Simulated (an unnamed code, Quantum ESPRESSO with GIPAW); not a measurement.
**Y2CN2O2: NMR parameters from first principles**

The task is to compute NMR shifts of Y2CN2O2 site by site and to simulate its spectra.

Main program and level: Quantum ESPRESSO with GIPAW 8.0dev (patched build); DFT, PBEsol, plane-wave PAW (pslibrary 1.0.0 recipes), scalar-relativistic, GIPAW; a patched development version of the program.

## Step 1: Set-up

Symmetry: P6_3/mmc, No. 194, hexagonal system. Conventional cell: a = 3.698 Å, b = 3.698 Å, c = 16.338 Å, α = 90.00°, β = 90.00°, γ = 120.00°. Nearest to Y lie 4 O at 2.22 to 2.28 Å and 3 N at 2.56 Å. Nearest to O lie 4 Y at 2.22 to 2.28 Å. N has 1 C at 1.23 Å and 3 Y at 2.56 Å nearest. Nearest to C lie 2 N at 1.23 Å. Farther neighbours and most contacts between anions are not listed.

The cell is a computed entry of the Materials Project; it need not be the form that is stable at ambient conditions.

This structure had its atoms relaxed beforehand (DFT, PBEsol, plane-wave PAW, default files (PAW set soft_2), scalar-relativistic, the unnamed code), starting from the database entry, since shieldings follow bond lengths closely.

## Step 2: The SCF step

First the ground state. The response equations take the occupied wavefunctions as exact, so conv_thr is set much tighter than for an energy. No empty states are asked for: the response is solved without them. The mesh has a spacing of 0.33 Å⁻¹ at most. The PAW files were made with ld1.x from the pslibrary 1.0.0 recipes, with GIPAW reconstruction switched on.

Input file scf.in:

```
&control
  calculation = 'scf'
  prefix = 'x'
  outdir = './tmp/'
  pseudo_dir = './'
/
&system
  ibrav = 0
  nat = 14
  ntyp = 4
  ecutwfc = 55
  ecutrho = 340
  nbnd = 48
/
&electrons
  conv_thr = 1.0d-10
  mixing_beta = 0.7
  electron_maxstep = 100
/
ATOMIC_SPECIES
  Y 88.906 Y.pbesol-spn-kjpaw_psl.1.0.0-gipaw.UPF
  O 15.999 O.pbesol-n-kjpaw_psl.1.0.0-gipaw.UPF
  N 14.007 N.pbesol-n-kjpaw_psl.1.0.0-gipaw.UPF
  C 12.011 C.pbesol-n-kjpaw_psl.1.0.0-gipaw.UPF
CELL_PARAMETERS angstrom
  3.69813688 0.00000000 0.00000000
  -1.84906844 3.20268048 0.00000000
  0.00000000 0.00000000 16.33782619
ATOMIC_POSITIONS crystal
  Y 0.33333333 0.66666667 0.58831811
  Y 0.66666667 0.33333333 0.08831811
  Y 0.33333333 0.66666667 0.91168189
  Y 0.66666667 0.33333333 0.41168189
  O 0.66666667 0.33333333 0.55147079
  O 0.33333333 0.66666667 0.44852921
  O 0.33333333 0.66666667 0.05147079
  O 0.66666667 0.33333333 0.94852921
  N -0.00000000 -0.00000000 0.32553870
  N -0.00000000 0.00000000 0.82553870
  N 0.00000000 -0.00000000 0.17446130
  N -0.00000000 0.00000000 0.67446130
  C 0.00000000 0.00000000 0.75000000
  C 0.00000000 -0.00000000 0.25000000
K_POINTS automatic
  6 6 2 0 0 0
```

Command:

```console
mpirun -np 4 pw.x -nk 4 -in scf.in > scf.out
```

Log:

```text
[...]
as large as its charge; the limit is 4.5
     Functions over the limit replaced by smooth ones with the moment of the charge, as mend_augmentation asks: 2
     This moves results (see INPUT_PW). Waves and levels in the save fit builds from 8.0dev_s219 on
     using ibrav=0 with symmetry is DISCOURAGED, use correct ibrav instead

     bravais-lattice index     =            0
     lattice parameter (alat)  =       6.9885  a.u.
     unit-cell volume          =    1305.8325 (a.u.)^3
     number of atoms/cell      =           14
     number of atomic types    =            4
     number of electrons       =        96.00
     number of Kohn-Sham states=           48
     kinetic-energy cutoff     =      55.0000  Ry
     charge density cutoff     =     340.0000  Ry
     scf convergence threshold =      1.0E-10
     mixing beta               =       0.7000
     number of iterations used =            8  plain     mixing
     Exchange-correlation= SLA-PW-PSX-PSC
                           (   1   4  10   8   0   0   0)
[...]
Y                11.00    88.90600     Y ( 1.00)
     O                 6.00    15.99900     O ( 1.00)
     N                 5.00    14.00700     N ( 1.00)
     C                 4.00    12.01100     C ( 1.00)

     24 Sym. Ops., with inversion, found (12 have fractional translation)
[...]
number of k points=    14
[...]
Dense  grid:   138523 G-vectors     FFT dimensions: (  45,  45, 192)

     Smooth grid:    72145 G-vectors     FFT dimensions: (  36,  36, 150)

     Check: negative core charge=   -0.000006

     Initial potential from superposition of free atoms

     starting charge      95.9848, renormalised to      96.0000
     Starting wfcs are   92 randomized atomic wfcs

     Self-consistent Calculation

     iteration #  1     ecut=    55.00 Ry     beta= 0.70
     Davidson diagonalization with overlap
     ethr =  1.00E-02,  avg # of iterations =  2.0

     total energy              =   -1426.07272230 Ry
     estimated scf accuracy    <       4.22602396 Ry

     iteration #  2     ecut=    55.00 Ry     beta= 0.70
     Davidson diagonalization with overlap
     ethr =  4.40E-03,  avg # of iterations =  6.5

     total energy              =   -1426.69273264 Ry
     estimated scf accuracy    <       7.85243324 Ry

     iteration #  3     ecut=    55.00 Ry     beta= 0.70
     Davidson diagonalization with overlap
     ethr =  4.40E-03,  avg # of iterations =  5.9

     total energy              =   -1428.07338496 Ry
     estimated scf accuracy    <       0.27026888 Ry

[...]
total energy              =   -1428.21177602 Ry
[...]
iteration # 19     ecut=    55.00 Ry     beta= 0.70
     Davidson diagonalization with overlap
     ethr =  2.44E-13,  avg # of iterations =  1.4

     total energy              =   -1428.21177602 Ry
     estimated scf accuracy    <          1.7E-10 Ry

     iteration # 20     ecut=    55.00 Ry     beta= 0.70
     Davidson diagonalization with overlap
     ethr =  1.75E-13,  avg # of iterations =  2.0

     End of self-consistent calculation
     [one-electron energies left out]

!    total energy              =   -1428.21177602 Ry
     total all-electron energy =    -28257.192894 Ry
     estimated scf accuracy    <          5.0E-11 Ry

     The total energy is the sum of the following terms:
     one-electron contribution =    -183.93888363 Ry
     hartree contribution      =     144.39063472 Ry
     xc contribution           =    -133.00389588 Ry
     ewald contribution        =    -388.28676645 Ry
     one-center paw contrib.   =    -867.37286479 Ry

     convergence has been achieved in  20 iterations
[...]
JOB DONE.
```

The job ended after 98 s (4 MPI ranks of Intel Xeon Platinum 8488C (Sapphire Rapids), shared host; peak memory 1.2 GiB).

It converged in 20 cycles to an estimated accuracy of 5e-11 Ry, on 14 irreducible k-points.

## Step 3: Magnetic response

The job finds the current that a weak uniform field induces (applied as a long wave, q_gipaw) and the field that this current makes at each nucleus. On atoms with p or d valence electrons much of the paramagnetic part arises close to the nucleus, where the PAW partial waves rebuild the true states. pawproj makes the reconstruction use the PAW data sets' own projectors.

Input file nmr.in:

```
&inputgipaw
  job = 'nmr'
  prefix = 'x'
  tmp_dir = './tmp/'
  restart_mode = 'from_scratch'
  verbosity = 'low'
  q_gipaw = 0.01
  spline_ps = .true.
  conv_threshold = 1.0d-11
  use_nmr_macroscopic_shape = .false.
  pawproj(1) = .true.
  pawproj(2) = .true.
  pawproj(3) = .true.
  pawproj(4) = .true.
/
```

Command:

```console
mpirun -np 4 gipaw.x -in nmr.in > nmr.out
```

Log:

```text
[banner, memory and clock lines left out]
[a note of our patched build left out]

     Parallelizing q-star over 1 images

     IMPORTANT: XC functional enforced from input :
     Exchange-correlation= PBESOL
                           (   1   4  10   8   0   0   0)
     Any further DFT definition will be discarded
     Please, verify this is what you really want

     In N.pbesol-n-kjpaw_psl.1.0.0-gipaw.UPF the largest augmentation function (projectors 1 and 4, L = 1) is 9.4 times
     as large as its charge; the limit is 4.5
     Functions over the limit replaced by smooth ones with the moment of the charge, as in the saved run: 2

     Check: negative core charge=   -0.000006
[...]
projs nearly linearly dependent: l=0  n1,n2= 1, 2  s=  0.99281050
[...]
WARNING: some symmetry operations do not permute x, y and z, so the susceptibility and the shape term are
     wrong: all shieldings move alike (in wurtzite BN nosym gave 13 and 6 ppm more at 3 and 6 points an axis).
     Run pw.x with nosym, and raise the mesh until the susceptibility stays

     alpha_pv=     80.0981 eV

     spline_ps is .false., expect some extrapolation errors

     q-space interpolation up to    66.00 Rydberg

     GIPAW job: nmr
     NMR macroscopic correction: no
[...]
Computing the magnetic susceptibility     isolve=0    ethr=  0.1000E-10
     Starting from scratch
     k-point #    1 of    14      pool #  1    cpu time:       2.7
[...]
End of magnetic susceptibility calculation

     f-sum rule (1st term):
          -100.2104          0.0000          0.0000
             0.0000       -100.2104          0.0000
             0.0000         -0.0000       -100.2438

     f-sum rule (2nd term):
            -1.3261          0.0000         -0.0000
             0.0000         -1.3261         -0.0000
            -0.0000         -0.0000         -1.2924

     f-sum rule (should be  -101.5313):
          -101.5365          0.0000         -0.0000
             0.0000       -101.5365         -0.0000
            -0.0000         -0.0000       -101.5362

[... susceptibilities left out ...]
     Contributions to the NMR chemical shifts: -------------------------------

     Macroscopic shape contribution in ppm:                    0.00
             0.0000          0.0000          0.0000
             0.0000          0.0000          0.0000
             0.0000          0.0000          0.0000

     Core contribution in ppm:

     Atom  1  Y   pos: ( -0.000000  0.577350  2.599103)  core sigma:        3553.05
     Atom  2  Y   pos: (  0.500000  0.288675  0.390176)  core sigma:        3553.05
     Atom  3  Y   pos: ( -0.000000  0.577350  4.027677)  core sigma:        3553.05
     Atom  4  Y   pos: (  0.500000  0.288675  1.818750)  core sigma:        3553.05
     Atom  5  O   pos: (  0.500000  0.288675  2.436317)  core sigma:         270.50
     Atom  6  O   pos: ( -0.000000  0.577350  1.981536)  core sigma:         270.50
     Atom  7  O   pos: ( -0.000000  0.577350  0.227390)  core sigma:         270.50
     Atom  8  O   pos: (  0.500000  0.288675  4.190463)  core sigma:         270.50
     Atom  9  N   pos: (  0.000000  0.000000  1.438182)  core sigma:         235.22
     Atom 10  N   pos: (  0.000000  0.000000  3.647109)  core sigma:         235.22
     Atom 11  N   pos: (  0.000000  0.000000  0.770744)  core sigma:         235.22
     Atom 12  N   pos: (  0.000000  0.000000  2.979671)  core sigma:         235.22
     Atom 13  C   pos: (  0.000000  0.000000  3.313390)  core sigma:         199.99
     Atom 14  C   pos: (  0.000000  0.000000  1.104463)  core sigma:         199.99

     Bare contribution in ppm:

     Atom  1  Y   pos: ( -0.000000  0.577350  2.599103)  bare sigma:          57.79
[...]
Atom  2  Y   pos: (  0.500000  0.288675  0.390176)  bare sigma:          57.79
[...]
Atom  3  Y   pos: ( -0.000000  0.577350  4.027677)  bare sigma:          57.79
[...]
Atom  4  Y   pos: (  0.500000  0.288675  1.818750)  bare sigma:          57.79
[...]
Atom  5  O   pos: (  0.500000  0.288675  2.436317)  bare sigma:         -66.82
[...]
Atom  6  O   pos: ( -0.000000  0.577350  1.981536)  bare sigma:         -66.82
[...]
Atom  7  O   pos: ( -0.000000  0.577350  0.227390)  bare sigma:         -66.82
[...]
Atom  8  O   pos: (  0.500000  0.288675  4.190463)  bare sigma:         -66.82
[...]
Atom  9  N   pos: (  0.000000  0.000000  1.438182)  bare sigma:           9.53
[...]
Atom 10  N   pos: (  0.000000  0.000000  3.647109)  bare sigma:           9.53
[...]
Atom 11  N   pos: (  0.000000  0.000000  0.770744)  bare sigma:           9.53
[...]
Atom 12  N   pos: (  0.000000  0.000000  2.979671)  bare sigma:           9.53
[...]
Atom 13  C   pos: (  0.000000  0.000000  3.313390)  bare sigma:         -62.95
[...]
Atom 14  C   pos: (  0.000000  0.000000  1.104463)  bare sigma:         -62.95
[...]
Diamagnetic contribution in ppm:

[...]
Atom  9  N   pos: (  0.000000  0.000000  1.438182)  para sigma:         -71.79
[...]
Atom 10  N   pos: (  0.000000  0.000000  3.647109)  para sigma:         -71.79
[...]
Atom 11  N   pos: (  0.000000  0.000000  0.770744)  para sigma:         -71.79
[...]
Atom 12  N   pos: (  0.000000  0.000000  2.979671)  para sigma:         -71.79
[...]
Atom 13  C   pos: (  0.000000  0.000000  3.313390)  para sigma:         -85.80
[...]
Atom 14  C   pos: (  0.000000  0.000000  1.104463)  para sigma:         -85.80
[...]
Paramagnetic US occ-occ contribution in ppm:

     Atom  1  Y   pos: ( -0.000000  0.577350  2.599103)  para_oo sigma:          -6.77
[...]
Atom  2  Y   pos: (  0.500000  0.288675  0.390176)  para_oo sigma:          -6.77
[...]
Atom  3  Y   pos: ( -0.000000  0.577350  4.027677)  para_oo sigma:          -6.77
[...]
Atom  4  Y   pos: (  0.500000  0.288675  1.818750)  para_oo sigma:          -6.77
[...]
Atom  5  O   pos: (  0.500000  0.288675  2.436317)  para_oo sigma:           0.60
[...]
Atom  6  O   pos: ( -0.000000  0.577350  1.981536)  para_oo sigma:           0.60
[...]
Atom  7  O   pos: ( -0.000000  0.577350  0.227390)  para_oo sigma:           0.60
[...]
Atom  8  O   pos: (  0.500000  0.288675  4.190463)  para_oo sigma:           0.60
[...]
Atom  9  N   pos: (  0.000000  0.000000  1.438182)  para_oo sigma:          -1.55
[...]
Atom 10  N   pos: (  0.000000  0.000000  3.647109)  para_oo sigma:          -1.55
[...]
Atom 11  N   pos: (  0.000000  0.000000  0.770744)  para_oo sigma:          -1.55
[...]
Atom 12  N   pos: (  0.000000  0.000000  2.979671)  para_oo sigma:          -1.55
[...]
Atom 13  C   pos: (  0.000000  0.000000  3.313390)  para_oo sigma:          -1.22
[...]
Atom 14  C   pos: (  0.000000  0.000000  1.104463)  para_oo sigma:          -1.22
[...]
Paramagnetic US L_R Q_R contribution in ppm:

     Atom  1  Y   pos: ( -0.000000  0.577350  2.599103)  para_lq sigma:         940.82
[...]
Atom  2  Y   pos: (  0.500000  0.288675  0.390176)  para_lq sigma:         940.82
[...]
Atom  3  Y   pos: ( -0.000000  0.577350  4.027677)  para_lq sigma:         940.82
[...]
Atom  4  Y   pos: (  0.500000  0.288675  1.818750)  para_lq sigma:         940.82
[...]
Atom  5  O   pos: (  0.500000  0.288675  2.436317)  para_lq sigma:        -215.02
[...]
Atom  6  O   pos: ( -0.000000  0.577350  1.981536)  para_lq sigma:        -215.02
[...]
Atom  7  O   pos: ( -0.000000  0.577350  0.227390)  para_lq sigma:        -215.02
[...]
Atom  8  O   pos: (  0.500000  0.288675  4.190463)  para_lq sigma:        -215.02
[...]
Atom  9  N   pos: (  0.000000  0.000000  1.438182)  para_lq sigma:         -52.01
[...]
Atom 10  N   pos: (  0.000000  0.000000  3.647109)  para_lq sigma:         -52.01
[...]
Atom 11  N   pos: (  0.000000  0.000000  0.770744)  para_lq sigma:         -52.01
[...]
Atom 12  N   pos: (  0.000000  0.000000  2.979671)  para_lq sigma:         -52.01
[...]
Atom 13  C   pos: (  0.000000  0.000000  3.313390)  para_lq sigma:         -26.21
[...]
Atom 14  C   pos: (  0.000000  0.000000  1.104463)  para_lq sigma:         -26.21
[...]
Total NMR chemical shifts in ppm: ---------------------------------------
     (adopting the Simpson convention for anisotropy and asymmetry)-----------

     Atom  1  Y   pos: ( -0.000000  0.577350  2.599103)  Total sigma:        2387.45
          2471.4870         -0.0000         -0.0000
            -0.0000       2471.4870          0.0000
            -0.0000          0.0000       2219.3876

     Y       1    anisotropy:   -252.10    eta:    0.0000
[...]
Atom  2  Y   pos: (  0.500000  0.288675  0.390176)  Total sigma:        2387.45
[... its tensor is left out ...]
     Atom  3  Y   pos: ( -0.000000  0.577350  4.027677)  Total sigma:        2387.45
[... its tensor is left out ...]
     Atom  4  Y   pos: (  0.500000  0.288675  1.818750)  Total sigma:        2387.45
[... its tensor is left out ...]
     Atom  5  O   pos: (  0.500000  0.288675  2.436317)  Total sigma:        -211.52
          -153.2848          0.0000         -0.0000
             0.0000       -153.2848          0.0000
            -0.0000          0.0000       -327.9878

     O       5    anisotropy:   -174.70    eta:    0.0000
[...]
Atom  6  O   pos: ( -0.000000  0.577350  1.981536)  Total sigma:        -211.52
[... its tensor is left out ...]
     Atom  7  O   pos: ( -0.000000  0.577350  0.227390)  Total sigma:        -211.52
[... its tensor is left out ...]
     Atom  8  O   pos: (  0.500000  0.288675  4.190463)  Total sigma:        -211.52
[... its tensor is left out ...]
     Atom  9  N   pos: (  0.000000  0.000000  1.438182)  Total sigma:         126.02
            70.7186         -0.0000          0.0000
            -0.0000         70.7186         -0.0000
             0.0000          0.0000        236.6336

     N       9    anisotropy:    165.91    eta:    0.0000
[...]
Atom 10  N   pos: (  0.000000  0.000000  3.647109)  Total sigma:         126.02
[... its tensor is left out ...]
     Atom 11  N   pos: (  0.000000  0.000000  0.770744)  Total sigma:         126.02
[... its tensor is left out ...]
     Atom 12  N   pos: (  0.000000  0.000000  2.979671)  Total sigma:         126.02
[... its tensor is left out ...]
     Atom 13  C   pos: (  0.000000  0.000000  3.313390)  Total sigma:          28.46
           -83.3296         -0.0000          0.0000
            -0.0000        -83.3296         -0.0000
            -0.0000          0.0000        252.0501

     C      13    anisotropy:    335.38    eta:    0.0000
[...]
Atom 14  C   pos: (  0.000000  0.000000  1.104463)  Total sigma:          28.46
[... its tensor is left out ...]
```

It took 16 min on 4 MPI ranks; peak memory 0.7 GiB.

The f-sum rule is met to 0.0052 of 101.5 (0.005 %). Converged shieldings require that this miss be small, but a small miss does not prove them. gipaw.x warns that with these symmetry operations the susceptibility and the shape term are unreliable; the other terms are not touched. This build smooths some augmentation functions of the files as it reads them, which, it says, moves results; by how much was not measured here.

From the symmetric part of each tensor, with principal values σ11 ≤ σ22 ≤ σ33: σ_iso is their mean, the span is σ33 − σ11 and the skew 3(σ_iso − σ22)/span. (gipaw.x prints an anisotropy in another convention.)

```csv
site,atom no.,atoms in cell,σ_iso (ppm),span (ppm),skew
Y,1,4,2387.5,252.1,-1.00
O,5,4,-211.5,174.7,-1.00
N,9,4,126.0,165.9,1.00
C,13,2,28.5,335.4,1.00
```

The macroscopic shape term is switched off. For a spherical sample the valence susceptibility of this run would add about 7 ppm to every site, a rough estimate, since the susceptibility converges slowly and lacks part of the PAW terms, above all in hexagonal and trigonal cells. Differences within the crystal don't depend on it, but shieldings of different compounds can't be compared to better than a few ppm without it.

An axis of order three or more runs through Y, O, N and C, so two principal values coincide and the skew is ±1. In this run the largest span is that of C (site symmetry -6m2), with principal values -83.3, -83.3 and 252.1 ppm. On N the most shielded direction lies along its short bond to C: a field along the bond can't mix the bonding orbital with those across it, so the paramagnetic term is smallest there.

(Part 1 of 2 ends here.)

[Banner, clock, file and message-heading lines were taken out of the pw.x and gipaw.x logs.]

[Logs are printed without paths, hosts, clocks, repeated set-up lines and the standing remarks that a program may print on its own settings, such as how far it seeks lower states.]

[Hosts, paths, dates, database ids (printed as entryN), source tags and the programs' standing remarks are cut or masked in the printed files.]

[Where no reference line passes its bar on scatter, no shift is given, so a measured shift of this compound may stand uncompared.]
